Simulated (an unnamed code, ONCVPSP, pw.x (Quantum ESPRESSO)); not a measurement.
# From atom to crystal: ONCV potential for aluminium

| Property | Result |
| --- | --- |
| Element | Al |
| Generator | ONCVPSP 4.0.1 |
| Type | optimised norm-conserving Vanderbilt (ONCV) |
| Functional | PBE |
| Relativity | scalar-relativistic |
| Frozen core | [Ne] |
| Valence charge | 3 |
| Reference configuration | 3s2 (charge +1) |
| Partial waves | 3s: rc 1.80 bohr, ncon 4, nbas 8, qcut 4.6 1/bohr, 2 projectors, debl 2 Ha; p scattering state at 0.34 Ha: rc 1.50 bohr, ncon 4, nbas 7, qcut 6.2 1/bohr, local; d scattering state at 0.39 Ha: rc 1.70 bohr, ncon 4, nbas 7, qcut 5.6 1/bohr, 2 projectors, debl 0.4 Ha |
| Local potential | the p channel |
| Core correction | Teter function, fcfact 4.5, rcfact 1.5 |

Crystal test: fcc Al in pw.x 7.5, no spin, 14³ k-points, Fermi–Dirac smearing 0.01 Ry, cutoffs 50/200 Ry. The reference is all-electron LAPW (unnamed code) with the same functional, mesh and smearing; V0 and B0 come from Birch–Murnaghan fits to the pressures at five volumes. Errors are pseudo minus all-electron; Δ is the rms difference of the E(V) curves that follow from these fits, minima aligned, over ±6 % about the mean V0. Mesh and smearing are coarse, so the numbers serve the comparison and aren't converged zero-temperature values; the lattice is a test structure that the element need not adopt.

All-electron: a0 = 4.040 Å (V0 = 16.49 Å³/atom), B0 = 76.6 GPa.

Question: How far does the potential miss the all-electron equation of state?

Answer: mean pressure error (GPa): -4.56. The pressure does not cross zero within the volumes sampled, so no fit is given. This is a poor potential for the solid.

```tsv
V (Å³/atom)	P all-electron (GPa)	P pseudo (GPa)
15.701	4.22	-0.79
16.114	1.87	-2.91
16.527	-0.17	-4.72
16.940	-1.94	-6.27
17.353	-3.46	-7.59
```

Question: At the middle volume, how do free energy and pressure move when the wave cutoff is lowered (ecutrho kept at four times it)?

Answer:

```csv
cutoff (Ry),shift of F (meV/atom),shift of P (GPa)
22,+64.6,-0.00
30,+27.7,-0.53
40,+2.3,-0.15
```

The run at the middle volume (104 k-points, 7 iterations) took about 3.7 s on one core of a shared host (Intel(R) Xeon(R) 6975P-C, 192 threads, 1488 GiB, load 56).
